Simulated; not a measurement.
AlN (NiAs type) at its r2SCAN geometry, run in a PAW code at 2 levels of theory. All values are calculated for a non-magnetic cell, which may be hypothetical.

The HSE06 input:
```yaml
crystal:
  lattice:
    - [2.8328531496, 0.0, 0.0]
    - [-1.4164265748, 2.4533227928, 0.0]
    - [0.0, 0.0, 4.8410108813]
  atoms:
    - { symbol: Al, position: [0.0, 0.0, 0.0] }
    - { symbol: Al, position: [0.0, 0.0, 0.5] }
    - { symbol: "N", position: [0.3333333333, 0.6666666667, 0.25] }
    - { symbol: "N", position: [0.6666666667, 0.3333333333, 0.75] }
kpoints:
  mp_grid: { grid: [9, 9, 4] }
  band_path:
    path:
      - [0.0, 0.0, 0.0]
      - [0.5, 0.0, 0.0]
      - [0.3333333333, 0.3333333333, 0.0]
      - [0.0, 0.0, 0.5]
      - [0.5, 0.0, 0.5]
      - [0.3333333333, 0.3333333333, 0.5]
      - [0.0, -0.5, 0.317708]
    npoints: 1
hamiltonian:
  xc: hse06
scf:
  occupations: { method: fixed }
  n_extra_bands: 5
output:
  forces: true
  stress: true
  eigenvalues: true
```

Main results, then, where recorded, the levels near the gap in eV from the Fermi energy (columns number the bands from 0), one row a point of the path (Γ, M, K, A, L, H, L–M (0.36)):
```
Crystal: 4 atoms, lattice volume = 33.645 Å³
Symmetry: 24 space group operations
Space group: P63/mmc (ITA 194)
```
```
Basis set: ecut = 420 eV, 665 PW (Γ)
k-points: 36 of 324
SCF 1 stopped early in 2 iterations: F = -1847.174578 eV  dr2 = 2.99e-4
Exchange kernel: α = 0.2500, screened, ω = 0.2079 Å⁻¹, Wigner–Seitz truncation, v(0) = 1046.1213 eV·Å³, q-mesh 9×9×4
SCF 2 stopped early in 5 iterations: F = -1848.146182 eV  dr2 = 4.49e-6
hybrid outer 1: dexx = +5.465e-3 eV, tail = 1.63e-5 eV
SCF 3 converged in 3 iterations: F = -1848.146259 eV  dr2 = 5.49e-9
hybrid outer 2: dexx = +5.294e-7 eV, tail = 1.42e-8 eV, Δε = 1.07e-3 eV
Free energy (F): -1848.146259 eV
Fermi energy:    10.194081 eV
--- Stress (GPa, compression-positive) ---
       -2.074527       0.000000       0.000000
        0.000000      -2.074527       0.000000
        0.000000       0.000000      -0.971026
  P = ⅓ Tr σ = -1.7067 GPa (-17.067 kbar)
```
```tsv
band_5	band_6	band_7	band_8	band_9	band_10
-0.546	0.000	0.000	6.684	7.816	10.419
-3.219	-2.792	-1.207	6.659	7.862	8.110
-5.096	-4.070	-4.070	6.745	11.668	11.668
-0.486	-0.486	-0.486	8.161	8.161	12.234
-2.855	-2.082	-2.082	7.074	7.074	8.516
-6.646	-1.728	-1.728	7.945	7.945	10.656
-2.490	-2.482	-1.634	6.297	7.454	9.049
```

With HSE06 the valence top lies at Γ and the conduction bottom at L–M (0.36 of the way from L), 6.30 eV higher; the smallest vertical gap, at Γ, is 6.68 eV.

Hartree-Fock. Against the first input these blocks differ (the band path and keys that only write files left aside):
```yaml
hamiltonian:
  xc: hf
```

```
Basis set: ecut = 420 eV, 665 PW (Γ)
k-points: 36 of 324
SCF 1 stopped early in 3 iterations: F = -1805.472894 eV  dr2 = 3.82e-4
SCF 2 stopped early in 5 iterations: F = -1811.989045 eV  dr2 = 3.68e-4
hybrid outer 1: dexx = +3.756e-1 eV, tail = 2.39e-3 eV
SCF 3 converged in 6 iterations: F = -1811.992556 eV  dr2 = 1.16e-9
hybrid outer 2: dexx = +3.686e-4 eV, tail = 1.02e-5 eV, Δε = 4.62e-2 eV
SCF 4 converged in 4 iterations: F = -1811.992606 eV  dr2 = 2.39e-9
hybrid outer 3: dexx = +8.767e-7 eV, tail = 7.68e-8 eV, Δε = 5.00e-4 eV, ΔF = 1.85e-17 eV/Å
Free energy (F): -1811.992606 eV
Fermi energy:    7.305257 eV
--- Stress (GPa, compression-positive) ---
       -3.889708       0.000000       0.000000
        0.000000      -3.889708       0.000000
        0.000000       0.000000      -5.391273
  P = ⅓ Tr σ = -4.3902 GPa (-43.902 kbar)
```
```tsv
band_5	band_6	band_7	band_8	band_9	band_10
-0.513	0.000	0.000	15.108	15.988	18.653
-3.572	-3.380	-1.491	14.415	15.955	16.338
-6.102	-4.710	-4.710	14.723	20.400	20.400
-0.606	-0.606	-0.606	16.551	16.551	21.325
-3.304	-2.527	-2.527	15.103	15.103	16.521
-7.859	-2.027	-2.027	16.015	16.015	19.287
-3.008	-2.861	-1.993	14.231	15.314	17.383
```

Hartree-Fock gives an indirect gap of 14.23 eV, from Γ to L–M (0.36 of the way from L); the least direct gap is 15.11 eV at Γ. With the atoms held, the mean pressure is -4.4 GPa (compression positive). The stress of a hybrid is loosely converged here.

Totals of different functionals can't be compared.

The meshes of the hybrids are coarse, so their gaps aren't converged to the digits shown.

Timing: 5 timed runs behind this (inputs of 4 atoms) needed 1.7 to 58 s of wall time each (median 11 s), on 2 threads of Arm Neoverse V2. Of these: r2SCAN relaxation, 11 s; HSE06 single point, 36 s. Launch command: `dft run input.yaml --threads 2 --pin off --max-ram 2211MiB --backend cpu --events-out ev --progress --plain --runs-dir out`. Each time covers all that its run computed. The hosts were shared with other jobs. The program was a development build.
